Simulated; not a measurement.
# Levels of theory for La5YO9 (B-type sites, Cm)

All numbers come from a PAW code. The calculation is non-magnetic, and the structure need not be a phase that has been made.

La5YO9 on the sites of the B-type structure (relaxed group Cm), relaxed with r2SCAN. It is monoclinic, Cm (No. 8); a = 13.854 Å, b = 3.910 Å, c = 9.087 Å, β = 103.3° in the conventional setting, 15.97 Å³ an atom. Around Y lie 7 O at 2.20–2.81 Å; around La lie 7 O at 2.36–2.68 Å; around La lie 7 O at 2.33–2.84 Å; around La lie 7 O at 2.34–2.68 Å; around La lie 7 O at 2.35–2.75 Å; around La lie 7 O at 2.37–2.72 Å; around O lie 4 La at 2.54–2.71 Å and 2 Y at 2.81 Å; around O lie 4 La at 2.35–2.48 Å (further sites aren't listed).

```xyz
15
Lattice="6.9232 -1.9551 -0.2349 6.9232 1.9551 -0.2349 -1.7905 0.0000 8.9086" Properties=species:S:1:pos:R:3 pbc="T T T"
Y     4.2167    0.0000    3.9484
La    7.9812    0.0000    4.3989
La   13.1579    0.0000    1.2528
La    2.7052    0.0000    7.4845
La    9.3762    0.0000    0.9513
La   -1.1318    0.0000    7.1357
O    10.2560    0.0000    5.5310
O     0.5998    0.0000    8.7918
O     0.9330    0.0000    5.9496
O     5.7081    0.0000    5.5696
O     6.2153    0.0000    2.7816
O     6.9049    0.0000   -0.2442
O    11.4279    0.0000   -0.3073
O    11.1045    0.0000    2.6090
O     1.8601    0.0000    2.9838
```

Band edges at fixed r2SCAN geometry:
```json
{"level": "PBE", "k mesh": "8×8×4", "gap (eV)": "3.89", "kind": "indirect", "edges": "D₂–A (0.05) → C₂–Y₂ (0.20)", "least direct gap (eV)": "3.97"}
{"level": "PBE+SOC", "k mesh": "8×8×4", "gap (eV)": "3.86", "kind": "indirect", "edges": "(1/4, -0.255, -1/2) → (0.323, -0.328, 0)", "least direct gap (eV)": "3.95"}
{"level": "r2SCAN", "k mesh": "8×8×4", "gap (eV)": "4.27", "kind": "indirect", "edges": "(1/4, -0.255, -1/2) → (0.323, -0.328, 0)", "least direct gap (eV)": "4.36"}
{"level": "HSE06", "k mesh": "4×4×2", "gap (eV)": "5.34", "kind": "indirect", "edges": "(1/4, -0.255, -1/2) → (0.323, -0.328, 0)", "least direct gap (eV)": "5.43"}
{"level": "PBE0", "k mesh": "4×4×2", "gap (eV)": "6.08", "kind": "indirect", "edges": "(1/4, -0.255, -1/2) → (0.323, -0.328, 0)", "least direct gap (eV)": "6.18"}
```
PBE: smearing of 0.02 eV; the others have fixed occupations.
Wave cutoffs: 420 eV, 500 eV (r2SCAN).
Points off the special ones are mesh points or PBE's searched band edges, reused at the other levels.

HSE06 gives an indirect gap of 5.34 eV, from k = (1/4, -0.255, -1/2) to k = (0.323, -0.328, 0); the least direct gap is 5.43 eV at k = (0.323, -0.328, 0). Spin-orbit coupling changes the PBE gap by -0.03 eV, to 3.86 eV.

r2SCAN covers 26 % of the step from PBE to HSE06. For gaps to 0.1 eV, spin-orbit coupling (up to 0.03 eV here) can be left out. Among these functionals the gap stays indirect.

r2SCAN (ground state on 6×6×4): The electronic dielectric tensor ε∞ is a tensor with principal values 4.31, 4.45, 4.46. Born charges, averaged over directions: Y +3.72, La +4.05 to +4.12, O -2.76 to -2.58 e. The program notes that the ground state's band table doesn't vouch for all the bands that the response reads.

Only the levels marked +SOC include spin-orbit coupling.

Coordinates of k points refer to the reciprocal vectors of the primitive cell of the runs.

The meshes of the hybrids are coarse, so their gaps aren't converged to the digits shown.

Time and hardware: 8 timed runs behind this (inputs of 15 atoms) needed 17 s to 4.8 min of wall time each (median 1.8 min), on one NVIDIA H100 GPU, with 2 threads of AMD EPYC 7R13 (Zen 3). Among them: r2SCAN single point, 17 s; PBE band structure, 28 s; r2SCAN relaxation, 63 s; PBE relaxation, 2.5 min; PBE0 single point, 2.6 min; HSE06 single point, 2.7 min. Each time covers all that its run computed. The hosts were shared with other jobs. The program was a development build.
